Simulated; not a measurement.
Put Al₂SiO in P6/mmm (No. 191): Al on 2d; Si on 1b; O on 1a.

The calculation used an electronic-structure code, DFT PBE, scalar-relativistic, plane waves, PAW. Cutoff 420 eV, Γ-centred mesh, Gaussian smearing, no spin polarisation.

The zero of energy is the elements' standard structures at the same level (O₂ as a molecule); no fitted shifts are applied.

Problem. Which cell and coordinates does it relax to?

Solution.

Space group P6/mmm (No. 191). a = 4.802 Å, b = 4.802 Å, c = 3.365 Å, α = 90.00°, β = 90.00°, γ = 120.00°
```tsv
atom	site	symmetry	x	y	z
Al	2d	-6m2	0.3333	0.6667	0.5000
Si	1b	6/mmm	0.0000	0.0000	0.5000
O	1a	6/mmm	0.0000	0.0000	0.0000
```

Al has 3 Al at 2.77 Å, 3 Si at 2.77 Å, 6 O at 3.24 Å and 2 Al at 3.36 Å; around Si lie 2 O at 1.68 Å and 6 Al at 2.77 Å; around O lie 2 Si at 1.68 Å and 12 Al at 3.24 Å. Another local minimum with the same sites may exist.

Problem. And its energy and gap?

Solution. The formation energy is −0.23 eV/atom and the gap on the 12×12×14 mesh of the 4-atom cell is 0 eV (a metal).

The last run used Gaussian smearing of 0.10 eV. Symmetry constrained the relaxation, so the result can be a saddle point. Another cell of Al2SiO relaxed alike, in P-4m2, lies 0.51 eV/atom lower, so this cell isn't the stable form at this level.

Wall time of the runs with 4 atoms in the input, where recorded: PBE single point (3 runs), 0.7 to 5.8 s each; PBE cell relaxation (4 runs), 4.4 s to 1.9 min each. They ran on one thread of Intel Xeon 6975P-C (Granite Rapids). Each time covers all that its run computed. The hosts were shared, so the times are rough. The program was a development build.
